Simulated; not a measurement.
Two free-standing sheets computed with a plane-wave code: As (buckled honeycomb monolayer, relaxed with r2SCAN, a = 3.575 Å); MoSi₂As₄ (MoSi2N4-type monolayer, relaxed with r2SCAN, a = 3.601 Å). These are one-electron levels of isolated sheets against the vacuum level; interface dipoles and quasiparticle corrections are left out. Simulated, non-magnetic, generated structures, which need not be known phases.

| level | As valence top (eV) | As conduction bottom (eV) | MoSi₂As₄ valence top (eV) | MoSi₂As₄ conduction bottom (eV) |
| --- | --- | --- | --- | --- |
| PBE | -5.43 | -3.76 | -4.84 | -4.24 |
| r2SCAN | -5.70 | -3.73 | -5.04 | -4.37 |
| HSE06 | -5.86 | -3.58 | -5.15 | -4.29 |
| PBE0 | -6.19 | -3.25 | -5.44 | -4.01 |

Question: Work out the band offsets of the pair with HSE06.

Answer: Valence offset: -5.15 − (-5.86) = 0.71 eV, with MoSi₂As₄ on top. Conduction offset: |-3.58 − (-4.29)| = 0.71 eV, with MoSi₂As₄ lower.

Question: Which type of alignment is that, and where do carriers collect?

Answer: Type I: both edges of MoSi₂As₄ lie inside the gap of As, so electrons and holes collect in MoSi₂As₄. All levels in the table give this type.

Question: What is the lattice mismatch?

Answer: (3.601 − 3.575)/3.575 = +0.7 %, small enough for a commensurate stack with little strain.

Question: Do the edges of MoSi₂As₄ straddle the water redox levels at pH 0, −4.44 and −5.67 eV?

Answer: The conduction bottom, -4.29 eV, lies 0.15 eV above H⁺/H₂, and the valence top, -5.15 eV, 0.52 eV above O₂/H₂O: no.

The runs are scalar-relativistic, without spin-orbit coupling.

Where an edge lies off the special points, it is a point of the mesh or the k point where a search put PBE's edge or least direct gap, reused for the other functionals, whose own edges may lie a little apart; PBE's own value is read along its path and can be a few hundredths of an eV high.

The meshes of the hybrids are coarse, so their gaps aren't converged to the digits shown.

Time and hardware: 12 timed runs behind this (inputs of 2 to 7 atoms) took 3.4 s to 11 min of wall time each (median 44 s), on 2 to 4 threads of AMD EPYC 7R13 (Zen 3) or Arm Neoverse V2, plus one NVIDIA H100 GPU for 4 of the runs. Of these: PBE band structure (2 runs), 3.4 to 21 s each on 2 to 4 threads; HSE06 single point (2 runs), 62 s to 11 min each on 2 to 4 threads, plus one NVIDIA H100 GPU for one of the runs. The times give a sense of scale, and aren't a controlled comparison. The hosts were shared with other jobs. The program was a development build.
